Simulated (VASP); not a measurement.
# In: band structure

In, Im-3m (no. 229), 1 atom in the cell. PBEsol; PAW potentials In_d (PBE set).

What the run is for: bands; Route: KPOINTS_OPT.

## Input

INCAR:
```
GGA = PS
ISMEAR = 2
SIGMA = 0.05
LWAVE = F
LCHARG = F
NBANDS = 31
PREC = Accurate
LASPH = T
LREAL = F
ALGO = Normal
EDIFF = 1E-7
NELM = 120
GGA_COMPAT = F
ENCUT = 480
```

KPOINTS:
```
Automatic mesh
0
Gamma
  16 16 16
  0 0 0
```

KPOINTS_OPT:
```
path GHNGPH,PN
12
line-mode
reciprocal
 0.0000000000  0.0000000000  0.0000000000  G
 0.5000000000 -0.5000000000  0.5000000000  H

 0.5000000000 -0.5000000000  0.5000000000  H
 0.0000000000  0.0000000000  0.5000000000  N

 0.0000000000  0.0000000000  0.5000000000  N
 0.0000000000  0.0000000000  0.0000000000  G

 0.0000000000  0.0000000000  0.0000000000  G
 0.2500000000  0.2500000000  0.2500000000  P

 0.2500000000  0.2500000000  0.2500000000  P
 0.5000000000 -0.5000000000  0.5000000000  H

 0.2500000000  0.2500000000  0.2500000000  P
 0.0000000000  0.0000000000  0.5000000000  N
```

POSCAR:
```
In
1.0
   -1.8825252400      1.8825252400      1.8825252400
    1.8825252400     -1.8825252400      1.8825252400
    1.8825252400      1.8825252400     -1.8825252400
In
1
Direct
    0.0000000000      0.0000000000      0.0000000000
```

Commands:
```
cat potpaw_PBE.64/In_d/POTCAR > POTCAR
mpirun -np 1 vasp_std > vasp.out
```

## Result

- Smallest gap over path and mesh (eV): 0.000
- Fermi level (eV): 7.136

VASP 6.6.1 took 51 s on 1 core (Intel Xeon 6975P-C (Granite Rapids)), a shared host.
